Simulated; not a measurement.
Notes on SbRu

```yaml
crystal:
  lattice:
    - [0.02904, 2.90084, 2.90656]
    - [2.79543, 0.08018, 2.85543]
    - [2.85673, 2.91100, 0.01888]
  atoms:
    - { symbol: Ru, position: [0.12348, 0.97593, 0.88627] }
    - { symbol: Sb, position: [0.55233, 0.41735, 0.50965] }
```

The numbers come from plane-wave PAW DFT: r2SCAN, spin-orbit coupling, 500 eV, 6×6×5 (shifted by 0, 0.5, 0 steps) k points, fermi-dirac occupations (width 0.1 eV). Nothing was relaxed.

No atom carries over 0.3 μB, and the net moment is 0.35 μB a cell; the state need not be the lowest.

**Charges.** Bader charges in e: Sb +0.17, Ru -0.17. In the mean Sb gives up most and Ru takes most.
**Stress.** The pressure is -10.2 GPa (compression positive), so with the atoms held at these fractions the cell would first shrink. The principal stresses -15.8, -12.2, -2.7 GPa differ, so its shape would change too.
**Forces.** The largest is on Sb2 (and as large on other atoms): 0.59 eV/Å, components (-0.14, 0.07, 0.56). It makes 162° with the line to a nearest neighbour, Ru1 at 2.51 Å, pointing away from it.
**Electronic structure.** It is a metal, with about 2 states/eV a cell as the mean within 0.25 eV of the Fermi level, mostly Ru d (72 %) and Sb p (18 %).

Origin: a cell with some sites substituted, so it need not be a known compound. Caveats: the k mesh is coarse if the cell is a metal.

The run behind this (2 atoms in its input) took 5.6 min of wall time on 2 threads (processor not recorded). The program was a development build.
